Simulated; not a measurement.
Here is an unrelaxed guess for MgNi5Se6.

```cif
data_structure
_symmetry_space_group_name_H-M 'P-4m2'
_symmetry_Int_Tables_number 115
_cell_length_a 3.8215
_cell_length_b 3.8215
_cell_length_c 16.2132
_cell_angle_alpha 90.000
_cell_angle_beta 90.000
_cell_angle_gamma 90.000
_cell_volume 236.78
loop_
_atom_site_label
_atom_site_type_symbol
_atom_site_symmetry_multiplicity
_atom_site_Wyckoff_symbol
_atom_site_fract_x
_atom_site_fract_y
_atom_site_fract_z
_atom_site_occupancy
Mg1 Mg 1 a 0.00000 0.00000 0.00000 1
Ni1 Ni 2 e 0.00000 0.00000 0.66667 1
Ni2 Ni 2 f 0.50000 0.50000 0.83333 1
Ni3 Ni 1 c 0.50000 0.50000 0.50000 1
Se1 Se 2 g 0.50000 0.00000 0.91667 1
Se2 Se 2 g 0.50000 0.00000 0.25000 1
Se3 Se 2 g 0.00000 0.50000 0.41667 1
```

Theory: DFT PBE, scalar-relativistic, plane waves, PAW. Settings: cutoff 420 eV, Γ-centred mesh 4×4×1 on the computed 12-atom cell, Gaussian smearing of 0.10 eV; collinear spin from starting moments 0.0 2.0 2.0 2.0 2.0 2.0 0.0 0.0 0.0 0.0 0.0 0.0 μB.

Formation energies are uncorrected and refer to the elements' standard structures at the same level.

**Question.** How far from equilibrium is it?

**Answer.** The pressure is 2.2 GPa (the mean over three directions, positive in compression), the largest force is 2.36 eV/Å, and the energy is −0.26 eV/atom against the elements. The shortest distance is 2.34 Å.

**Question.** How much does it gain on relaxing, and where does it end?

**Answer.** Relaxing gains under 0.1 eV/atom (the start's value is from the coarse mesh, so the gain is rough) in 10 ionic steps and ends at −0.32 eV/atom on the finer mesh. The symmetry stays P-4m2 (No. 115). The volume per atom grows by 2.3 %, from 19.7 to 20.2 Å³. The shortest distance goes from 2.34 Å (Mg–Se and Ni–Se) to 2.32 Å (Ni–Se). Conventional cell: a = 3.870 Å, c = 16.174 Å. Mg has 4 Se at 2.56 Å; Ni on a site of symmetry 2mm has 4 Se at 2.32 Å; Se on its first site is surrounded by 2 Ni at 2.33 Å and 2 Mg at 2.56 Å; 4 more sites not described.

The last run used a 10×10×4 mesh (in the run's order of axes) for its 12-atom cell and Gaussian smearing of 0.10 eV. No Hubbard U is applied to the 3d shell of Ni. The reference form of Se is held partly by dispersion forces, which this level lacks. Trial moments died out on the coarse mesh, so the last step has no spin; another magnetic start might hold. The relaxation can't lower the symmetry of the start. A later test with randomly moved atoms came back to the same energy, though modes that don't fit the test's cell weren't probed.

Wall time of the runs with 12 atoms in the input, where recorded: PBE single point, 12 s; PBE cell relaxation (2 runs), 49 s to 2.2 min each. They ran on 4 threads of Intel Xeon 6975P-C (Granite Rapids). Launch command: `dft run input.yaml --threads 4 --pin off --max-ram 8192MiB --backend cpu --events-out ev --progress --plain --runs-dir out`. The times give a sense of scale, and aren't a controlled comparison. The hosts were shared, so the times are rough. The program was a development build.
